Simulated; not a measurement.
# YHg from its elements: all-electron against pseudopotential results

```
Y Hg
1.0
     3.72731    0.00000    0.00000
     0.00000    3.72731    0.00000
     0.00000    0.00000    3.72731
Y Hg
1 1
Cartesian
  1.8637 1.8637 1.8637
  0.0000 0.0000 0.0000
```

The cell comes from a relaxation on PAW files under the same functional, begun from a database entry that needn't be the ground state.

Level of theory: DFT with PBE, scalar-relativistic, in the program; a Γ-centred 11×11×11 k mesh, Fermi–Dirac smearing of 0.05 eV, no spin polarisation. LAPW: all electrons, basis error target 0.5 meV/atom; PAW: frozen-core files, cutoff 420 eV.

The elements are taken as Hg alpha-Hg, Y hcp, each relaxed on PAW files under the same functional and computed by the same method as the compound; zero-point and thermal terms are left out.

Spin–orbit coupling is left out, which matters for the heavy atoms.

Question: What is the formation energy by LAPW, and how far do the other methods lie from it?

Answer: -0.531 eV/atom; PAW +0.4 meV/atom. The compound is bound against these elements; other compounds of the system weren't compared.

Question: Give the LAPW value for one formula unit in kJ/mol.

Answer: -0.531 eV/atom × 2 atoms × 96.485 kJ/(mol·eV) = -102.5 kJ/mol, at zero temperature and without zero-point motion.

Question: How does the cell move when LAPW relaxes it further?

Answer: It takes no step: the LAPW pressure of -0.01 GPa and the forces already lie within the run's tolerances.

Timing: 3 timed runs behind this (inputs of 2 atoms) needed 4.6 to 28 s of wall time each, on one thread of Arm Neoverse V2. Launch command: `dft run input.yaml --threads 1 --pin off --max-ram 2048MiB --backend cpu --events-out ev --progress --plain --runs-dir out`. The hosts were shared, so the times are rough. The program was a development build.
